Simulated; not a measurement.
Input

```yaml
crystal:
  lattice:
    - [0.0, 3.8149408268, 3.8149408268]
    - [3.8149408268, 0.0, 3.8149408268]
    - [3.8149408268, 3.8149408268, 0.0]
  atoms:
    - { symbol: Na, position: [0.125, 0.125, 0.125] }
    - { symbol: Na, position: [0.875, 0.875, 0.875] }
hamiltonian:
  xc: r2scan
  pseudopotentials:
    kind: paw_fr
    paw:
      Na: "pseudopotentials/Na.paw"
basis:
  ecutwfc: 500
  fft_grid_basis: typed
kpoints:
  mp_grid: { grid: [7, 7, 7], shift: [0, 0, 0] }
magnetization:
  noncollinear: true
  spin_orbit: true
scf:
  occupations: { method: fermi_dirac, width: 0.1 }
```

Output

```
Engine: dft, x86_64-unknown-linux-gnu
Pseudopotentials: kind: paw_fr
Pseudopotential: Na, paw_fr, valence charge 9, recommended cutoff 500 eV (meta_gga) 
Functional definition: r2SCAN
  parameter k0 = 0.174
  parameter k1 = 0.065
  parameter a1 = 4.9479
  exchange = r2scan_x(k0 = k0, k1 = k1, a1 = a1)
  correlation = r2scan_c
non-collinear run that drives no moment, with spin-orbit: no starting moment large enough to seed its density (crystal.atoms[].spin), no starting occupations that ask for one, no magnetisation constraint and no magnetic field, so the semilocal B_xc is pinned to zero
Crystal: 2 atoms, lattice volume = 111.044 Å³
Basis set: ecut = 500 eV, 2741 PW (Γ), exchange–correlation on 160×160×160 points (64 copies of the dense FFT grid, shifted against one another)
Bands: 26, of which v1, the nominal top of the filled ones, is band 18 counted from 1 (17 counted from 0)
Symmetry: 48 space group operations + 48 with time reversal
Magnetic group: BNS 227.129 (UNI 1631), of the structure as read, at distance tolerance 4.8e-5 Å
k-points: 20 of 343
Projection manifold: j_resolved (fully-relativistic pseudo-atomic orbitals)
Non-local potential: Na, projectors of the file, l = 0: 3, l = 1: 4, l = 2: 2
PAW form: soft (Blöchl's): semilocal exchange-correlation on the pseudo side does not see the compensation charge
PAW frozen core: Na, regenerated for the run's functional (the file was generated under x = pbe(κ = 0.804, μ = 0.2195149727645171), c = pbe(β = 0.06672455060314922))
PAW one-centre angular grid: Na, 302 points (default); XC on 319 of its mesh's 2595 points in the sphere
Initial density: superposition of atomic densities (chi_scale 0.1, normalization cell)
Initial wavefunctions: pseudopotential atomic-orbital guess
Functional: x = r2scan, c = r2scan; τ floored in thin density (d = 2e-4 eV/Å³)
iter 1 solved again at ethr=1.11e-4 eV; its pass at ethr=3.10e-3 eV (dr2=2.00e-2 eV) is discarded
SCF iter   1: F=—  HF=-2976.333823 eV  |F-HF|=—  |Δ(HF+E_count)|=         —  Δρ=4.59e-3  dr2=2.07e-2  dr2_τ=5.06e-5  dr2_m=0.00e0 (ungated)  ethr=1.11e-4  |M|=0.00e0 ∫|m|=0.00e0 μB  |m|>n=0.0e0 m-floor=0.0e0 τ_xc=0.0e0  β_m=0.30  ⟨swp⟩=1.1  Hψ=1848  notcnv=0
spin=Noncollinear: Kerker preconditioning applied to the charge; magnetization (m_x, m_y, m_z) channels mix plain (no charge-response kernel on spin).
SCF iter   2: F=—  HF=-2976.334605 eV  |F-HF|=—  |Δ(HF+E_count)|=   7.82e-4  Δρ=3.06e-3  dr2=1.48e-2  dr2_τ=1.55e-4  dr2_m=0.00e0 (ungated)  ethr=1.11e-4  |M|=0.00e0 ∫|m|=0.00e0 μB  |m|>n=0.0e0 m-floor=0.0e0 τ_xc=0.0e0  β_m=0.60  ⟨swp⟩=2.2  Hψ=333  notcnv=0
SCF iter   3: F=—  HF=-2976.337739 eV  |F-HF|=—  |Δ(HF+E_count)|=   3.13e-3  Δρ=1.08e-3  dr2=4.72e-3  dr2_τ=1.48e-5  dr2_m=0.00e0 (ungated)  ethr=8.22e-5  |M|=0.00e0 ∫|m|=0.00e0 μB  |m|>n=0.0e0 m-floor=0.0e0 τ_xc=0.0e0  β_m=0.80  ⟨swp⟩=3.0  Hψ=503  notcnv=0
SCF iter   4: F=—  HF=-2976.338838 eV  |F-HF|=—  |Δ(HF+E_count)|=   1.10e-3  Δρ=3.46e-4  dr2=3.92e-4  dr2_τ=1.89e-6  dr2_m=0.00e0 (ungated)  ethr=2.62e-5  |M|=0.00e0 ∫|m|=0.00e0 μB  |m|>n=0.0e0 m-floor=0.0e0 τ_xc=0.0e0  β_m=0.90  ⟨swp⟩=2.0  Hψ=360  notcnv=0
SCF iter   5: F=—  HF=-2976.339233 eV  |F-HF|=—  |Δ(HF+E_count)|=   3.95e-4  Δρ=1.86e-4  dr2=7.01e-5  dr2_τ=2.16e-7  dr2_m=0.00e0 (ungated)  ethr=2.18e-6  |M|=0.00e0 ∫|m|=0.00e0 μB  |m|>n=0.0e0 m-floor=0.0e0 τ_xc=0.0e0  β_m=0.95  ⟨swp⟩=2.0  Hψ=290  notcnv=0
SCF iter   6: F=—  HF=-2976.339474 eV  |F-HF|=—  |Δ(HF+E_count)|=   2.41e-4  Δρ=2.85e-5  dr2=1.42e-6  dr2_τ=9.03e-9  dr2_m=0.00e0 (ungated)  ethr=3.90e-7  |M|=0.00e0 ∫|m|=0.00e0 μB  |m|>n=0.0e0 m-floor=0.0e0 τ_xc=0.0e0  β_m=0.97  ⟨swp⟩=3.0  Hψ=467  notcnv=0
SCF iter   7: F=-2976.339485 eV  HF=-2976.339484 eV  |F-HF|=4.25e-7  |Δ(HF+E_count)|=   1.04e-5  Δρ=6.47e-6  dr2=5.69e-8  dr2_τ=2.60e-10  dr2_m=0.00e0 (ungated)  ethr=5.56e-10  |M|=0.00e0 ∫|m|=0.00e0 μB  |m|>n=0.0e0 m-floor=0.0e0 τ_xc=0.0e0  ⟨swp⟩=1.0  Hψ=786  notcnv=0
SCF 1 converged in 7 iterations: F = -2976.339485 eV  dr2 = 5.69e-8
SCF converged after 7 iterations
Magnetization: |M| = 0.0000 μB,  M = (+0.0000, +0.0000, +0.0000) μB
Absolute magnetization: 0.0000 μB (∫|m|)
  site 0: m = (+0.0000, +0.0000, +0.0000) μB, |m| = 0.0000 μB  (R = 1.36 Å)
  site 1: m = (+0.0000, +0.0000, +0.0000) μB, |m| = 0.0000 μB  (R = 1.36 Å)
Free energy (F): -2976.339485 eV
Harris-Foulkes:  -2976.339484 eV  (|F-HF|=4.25e-7)
Internal energy: -2976.306390 eV  (E = F + TS)
E sigma→0 (E₀):  -2976.322937 eV
Entropy (-TS):   -0.033095 eV (-16.547 meV/atom)
Fermi energy:    0.365370 eV
--- Per-component energies (eV) ---
  E_band       = -538.401531
  E_kinetic    = 239.532108
  E_local      = -3229.241124  (includes V_loc(G=0)·N_el)
  E_nonlocal   = 231.739759
  E_hartree    = 1211.150701
  E_xc         = -70.548042
  E_vxc        = -106.465702  (∫ρ·V_xc dr)
  E_paw        = -535.412704  (= ΣΔE_a)
  E_vpaw       = -106.046831  (= ΣTr[D̂ρ^β])
  E_aug_tail   = -0.000000  (compensation charges beyond the density's cutoff)
  E_vtau       = 9.785528  (kinetic-family band-sum trace: ∫τ·v_τ [+ j·A + Jᵃ·Aᵃ] dr)
  E_ewald      = -823.473657
  E_core_change = -0.053430  (= ΣΔE_core)
  E_smearing   = -0.033095  (= −TS)
  E_closure    = 0.000000  (closes the sum)
  Σ components = -2976.339485   (vs F -2976.339485, Δ=0.00e0)
```

Command:

```sh
dft run input.yaml --threads 1 --pin off --max-ram 3584MiB --backend cpu --events-out ev --progress --plain --runs-dir out
```

On 1 thread of Intel(R) Xeon(R) Platinum 8259CL CPU @ 2.50GHz (Skylake/Cascade Lake) (shared host) this took about 19 s of wall time and 19 s of CPU time.
